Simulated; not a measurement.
Method: DFT PBE, scalar-relativistic, plane waves, PAW. Cutoff 420 eV, Γ-centred meshes of about 0.25 Å⁻¹ or finer for metals and 0.3 Å⁻¹ for insulators (2π included), Gaussian smearing. No spin polarisation.

Relaxed structures of B3Ru5, with energies over the first row. Coordination counts B atoms around Ru (those within 1.25 times the shortest such distance or 1.15 times the sum of covalent radii; a plus sign parts nearer from farther groups; the shortest distance is added where it is long for a bond; a slash parts the counts of unlike sites).

```
#   form                    sites  V (Å³/atom)         coordination  ΔE (meV/atom)
1  P-6m2  B 2g, 1b; Ru 2i, 2i, 1a         11.1  Ru 2 from 3.5 Å/3/6              0
2  P-6m2  B 1b, 2g; Ru 2i, 1c, 2h         11.2               Ru 3/6             91
```

A further structure, relaxed alike:

```cif
data_structure
_symmetry_space_group_name_H-M 'P 1'
_symmetry_Int_Tables_number 1
_cell_length_a 6.3037
_cell_length_b 6.3037
_cell_length_c 5.1075
_cell_angle_alpha 90.000
_cell_angle_beta 90.000
_cell_angle_gamma 120.000
_cell_volume 175.77
loop_
_atom_site_label
_atom_site_type_symbol
_atom_site_fract_x
_atom_site_fract_y
_atom_site_fract_z
_atom_site_occupancy
B1 B 0.00000 0.59836 0.25000 1
B2 B 0.59836 0.00000 0.25000 1
B3 B 0.40164 0.40164 0.25000 1
B4 B 0.40164 0.00000 0.75000 1
B5 B 0.59836 0.59836 0.75000 1
B6 B 0.00000 0.40164 0.75000 1
Ru1 Ru 0.75684 0.75684 0.25000 1
Ru2 Ru 0.24316 0.00000 0.25000 1
Ru3 Ru 0.00000 0.24316 0.25000 1
Ru4 Ru 0.66667 0.33333 0.50000 1
Ru5 Ru 0.66667 0.33333 0.00000 1
Ru6 Ru 0.33333 0.66667 0.00000 1
Ru7 Ru 0.33333 0.66667 0.50000 1
Ru8 Ru 0.00000 0.75684 0.75000 1
Ru9 Ru 0.75684 0.00000 0.75000 1
Ru10 Ru 0.24316 0.24316 0.75000 1
```

**Question.** Where does it fall in the ranking, and at what energy?

**Answer.** It is the highest, 125 meV/atom above row 1, with space group P6_3/mcm (No. 193) and 11.0 Å³/atom. Counting B atoms around Ru, this cell has Ru 3+2/6 and row 1 has Ru 2 from 3.5 Å/3/6. Around B lie 7 Ru at 2.21–2.31 Å; Ru on a site of symmetry m2m is surrounded by 3 B at 2.21–2.24 Å, 6 Ru at 2.65–2.75 Å and 2 B at 2.74 Å; around Ru on a site of symmetry 32 lie 6 B at 2.31 Å, 2 Ru at 2.55 Å and 6 Ru at 2.75 Å.

Trial moments fell under 0.15 μB along the way in P-6m2 and P6_3/mcm; another start might hold them. With atoms moved at random, row 1 came back. Row 2 and the further cell had no clear such test and can be saddle points.

Wall-clock times, where recorded: PBE single point (3 runs, 8 to 16 atoms), 25 to 52 s each on one thread; PBE cell relaxation (3 runs, 8 to 16 atoms), 1.9 to 3 min each on one thread; PBE phonon run, 29 min on 3 threads. They ran on Intel Xeon at 2.7 GHz. Launch command of the longest: `dft run input.yaml --threads 3 --pin off --max-ram 7680MiB --backend cpu --events-out ev --progress --plain --runs-dir out`. The times give a sense of scale, and aren't a controlled comparison. The hosts were shared with other jobs. The program was a development build.
